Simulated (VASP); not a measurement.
# A VASP 6.6.1 single-point calculation on ZnSnN2

INCAR

```
PREC = Accurate
LASPH = .TRUE.
NSW = 0
IBRION = -1
NBANDS = 26
ISMEAR = -1
GGA = RP
ISIF = 2
LREAL = .FALSE.
LWAVE = .FALSE.
LCHARG = .FALSE.
EDIFF = 1E-7
ENCUT = 520
SIGMA = 0.02
NELM = 120
```

KPOINTS

```
KPOINTS created by Atomic Simulation Environment
0
Gamma
8 8 8
0 0 0
```

POSCAR

```
Zn Sn N
 1.0000000000000000
     1.7785856773794728    1.0268669196118514    5.3109624449000004
    -1.7785856773794728    1.0268669196118514    5.3109624449000004
     0.0000000000000000   -2.0537338392237028    5.3109624449000004
 Zn  Sn  N
   1   1   2
Cartesian
  1.7785856773794724  1.0268669196118512  5.4175528111136231
  0.0000000000000000  0.0000000000000001  7.9240048003847798
  0.0000000000000000  0.0000000000000000  5.9014211966677861
  0.0000000000000001 -0.0000000000000001 13.9505364756453911
```

The recommended PBE PAW datasets give the neutral cell 36 valence electrons.

Command

```
mpirun -np 1 vasp_std
```

OSZICAR

```
N       E                     dE             d eps       ncg     rms          rms(c)
DAV:   1     0.309419491876E+03    0.30942E+03   -0.18120E+04  3428   0.207E+03
DAV:   2     0.171602147791E+02   -0.29226E+03   -0.27819E+03  3582   0.457E+02
DAV:   3    -0.217802143133E+02   -0.38940E+02   -0.38258E+02  3902   0.153E+02
DAV:   4    -0.232307961049E+02   -0.14506E+01   -0.14427E+01  3906   0.321E+01
DAV:   5    -0.232554210610E+02   -0.24625E-01   -0.24620E-01  3956   0.443E+00    0.124E+01
DAV:   6    -0.191393568170E+02    0.41161E+01   -0.90998E+00  5196   0.673E+01    0.622E+00
DAV:   7    -0.193645845509E+02   -0.22523E+00   -0.31141E+00  3436   0.131E+01    0.375E+00
DAV:   8    -0.193415017728E+02    0.23083E-01   -0.29045E-01  4434   0.491E+00    0.122E+00
DAV:   9    -0.193268656073E+02    0.14636E-01   -0.55303E-02  4684   0.294E+00    0.386E-01
DAV:  10    -0.193272607522E+02   -0.39514E-03   -0.11469E-02  3670   0.667E-01    0.213E-01
DAV:  11    -0.193278339843E+02   -0.57323E-03   -0.82581E-04  3672   0.230E-01    0.496E-02
DAV:  12    -0.193279027314E+02   -0.68747E-04   -0.12672E-04  3978   0.967E-02    0.242E-02
DAV:  13    -0.193279152856E+02   -0.12554E-04   -0.23844E-05  3798   0.381E-02    0.106E-02
DAV:  14    -0.193279229069E+02   -0.76214E-05   -0.12855E-05  3610   0.251E-02    0.261E-03
DAV:  15    -0.193279234189E+02   -0.51192E-06   -0.10959E-06  4366   0.106E-02    0.182E-03
DAV:  16    -0.193279232768E+02    0.14205E-06   -0.15476E-07  2606   0.504E-03    0.807E-04
DAV:  17    -0.193279233034E+02   -0.26626E-07   -0.39559E-08  1862   0.160E-03
   1 F= -.19327923E+02 E0= -.19327740E+02  d E =-.366797E-03
```

From OUTCAR

```
k-points           NKPTS =     65   k-points in BZ     NKDIM =     65   number of bands    NBANDS=     26

   NELECT =      36.0000    total number of electrons

   dimension x,y,z NGX =    42 NGY =   42 NGZ =   42
   dimension x,y,z NGXF=    84 NGYF=   84 NGZF=   84

  energy-cutoff  :      520.00
  volume of cell :       58.20
      direct lattice vectors                 reciprocal lattice vectors
     1.778585677  1.026866920  5.310962445     0.281122246  0.162306004  0.062763263
    -1.778585677  1.026866920  5.310962445    -0.281122246  0.162306004  0.062763263
     0.000000000 -2.053733839  5.310962445     0.000000000 -0.324612009  0.062763263

 k-points in reciprocal lattice and weights: KPOINTS created by Atomic Simulation Env
   0.00000000  0.00000000  0.00000000       0.002
   0.12500000  0.00000000  0.00000000       0.012
   0.25000000  0.00000000  0.00000000       0.012
   0.37500000  0.00000000  0.00000000       0.012
   0.50000000  0.00000000  0.00000000       0.006
   0.12500000  0.12500000  0.00000000       0.012
   0.25000000  0.12500000  0.00000000       0.023
   0.37500000  0.12500000  0.00000000       0.023
   ...

 E-fermi :   5.2530

 k-point     1 :       0.0000    0.0000    0.0000
  band No.  band energies     occupation
      1     -16.5892      2.00000
      2     -16.5077      2.00000
      3     -16.5077      2.00000
      4     -16.3340      2.00000
      5     -16.3340      2.00000
      6     -10.6892      2.00000
      7      -8.0788      2.00000
      8      -1.2782      2.00000
      9      -0.5564      2.00000
     10      -0.5564      2.00000
     11      -0.3152      2.00000
     12      -0.0893      2.00000
     13      -0.0893      2.00000
     14       2.7070      2.00000
     15       2.7070      2.00000
     16       3.9150      2.00000
     17       4.8534      2.00000
     18       5.2672      0.65891
     19       5.2672      0.65891
     20       7.8413      0.00000
     21      11.6121      0.00000
     22      11.6121      0.00000
     23      12.0294      0.00000
     24      14.7491      0.00000
     25      14.7491      0.00000
     26      15.5325      0.00000

 k-point     2 :       0.1250    0.0000    0.0000
  band No.  band energies     occupation
      1     -16.5864      2.00000
      2     -16.5109      2.00000
      3     -16.4917      2.00000
      4     -16.3429      2.00000
      5     -16.3356      2.00000
      6     -10.5230      2.00000
      7      -8.0387      2.00000
      8      -1.1932      2.00000
      9      -0.5696      2.00000
     10      -0.5159      2.00000
     11      -0.2795      2.00000
     12      -0.1215      2.00000
     13      -0.0962      2.00000
     14       1.7243      2.00000
     15       2.5403      2.00000
     16       3.9277      2.00000
     17       4.6326      2.00000
     18       5.0617      1.99986
     19       5.5694      0.00000
     20       8.5747      0.00000
     21      10.6850      0.00000
     22      11.9132      0.00000
     23      12.3146      0.00000
     24      14.2741      0.00000
     25      15.0488      0.00000
     26      15.5650      0.00000

 ...

  Total       -1.9877485     -1.9877485      2.8951228      0.0000000      0.0000000     -0.0000000
  in kB      -54.7215753    -54.7215753     79.7010685      0.0000000      0.0000000     -0.0000000
  external PRESSURE =      -9.9140274 kB  Pullay stress =       0.0000000 kB

 POSITION                                       TOTAL-FORCE (eV/Angst)
 -----------------------------------------------------------------------------------
      0.00000      0.00000      0.10659         0.000000     -0.000000      0.110522
      0.00000      0.00000      7.92400         0.000000     -0.000000      0.047761
      0.00000      0.00000      5.90142         0.000000     -0.000000     -0.253222
      0.00000      0.00000     13.95054         0.000000      0.000000      0.094938
 -----------------------------------------------------------------------------------
    total drift:                               -0.000000      0.000000      0.000207

  FREE ENERGIE OF THE ION-ELECTRON SYSTEM (eV)
  ---------------------------------------------------
  free  energy   TOTEN  =       -19.3279233034 eV

  energy  without entropy=      -19.3275565064  energy(sigma->0) =      -19.32773990
```

It converged. Results: gap between bands v and c on the k mesh -0.02 eV (bands overlap: a metal); least direct gap on the k mesh 0.00 eV; pressure -1.0 GPa; largest force 0.25 eV/Å. Band v is the last that the valence electrons fill when counted band by band, and c is the next.

On sound settings PBE gives a gap of -0.02 eV on its mesh and a pressure of -4.2 GPa for the intended cell.

The run took about 3.1 min on one core of a shared host (Intel Xeon Platinum 8488C) and held 0.29 GiB at most.
